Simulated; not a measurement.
LuAs in the WC-type structure

Level of theory: DFT, r²SCAN, scalar-relativistic, no spin polarisation; plane waves to 500 eV with PAW datasets, Γ-centred 10×10×10 mesh, 0.05 eV Gaussian smearing; PAW files: the program's generated set soft_2.

```cif
data_structure
_symmetry_space_group_name_H-M 'P-6m2'
_symmetry_Int_Tables_number 187
_cell_length_a 3.9132
_cell_length_b 3.9132
_cell_length_c 3.5791
_cell_angle_alpha 90.000
_cell_angle_beta 90.000
_cell_angle_gamma 120.000
_cell_volume 47.46
loop_
_atom_site_label
_atom_site_type_symbol
_atom_site_symmetry_multiplicity
_atom_site_Wyckoff_symbol
_atom_site_fract_x
_atom_site_fract_y
_atom_site_fract_z
_atom_site_occupancy
Lu1 Lu 1 a 0.00000 0.00000 0.00000 1
As1 As 1 f 0.66667 0.33333 0.50000 1
```

This is a trial structure: such lanthanide and actinide compounds mostly take the rock-salt structure.

The run used a cell of 2 atoms; the mesh refers to it.

| Property | Result |
| --- | --- |
| Volume | 23.73 Å³/atom |
| Band gap | zero (semimetal) |
| Bader charges | Lu 1.74; As -1.74 e |
| f electrons (orthogonalised atomic orbitals) | Lu 13.99 |
| Bulk modulus (Birch–Murnaghan) | 80 GPa |
| Pressure derivative B0′ | 3.9 |

Problem. What does r²SCAN give for the density of states at the Fermi level?

Solution. about 0.01 states/(eV·atom) (so small a value isn't resolved on this mesh).

Formal charges Lu³⁺, As³⁻ balance and leave closed shells on every ion, yet the run finds no gap: the anions' valence bands overlap the cations' empty bands by 0.1 eV on the mesh. Semilocal functionals make gaps too small, by up to about 1 eV in such compounds, so the real crystal may have a narrow gap or be a semimetal.

Bader charges against formal ones: Lu +1.74 (+3), As −1.74 (−3). The cations give up 58 % of the formal charge; Bader charges stay under formal ones because the anions' density reaches into the cations' basins, the more so the higher the formal charge and the softer the anion.

For elements this heavy, spin–orbit coupling would shift levels and gaps; it isn't included here.

Wall time of the runs with 2 atoms in the input, where recorded: r2SCAN fixed-volume relaxation (5 runs), 48 to 64 s each; r2SCAN single point, 56 s. They ran on 2 threads of Arm Neoverse V2. Launch command: `dft run input.yaml --threads 2 --pin off --max-ram 2662MiB --backend cpu --events-out ev --progress --plain --runs-dir out`. This isn't a like-for-like benchmark. The hosts were shared, so the times are rough. The program was a development build.
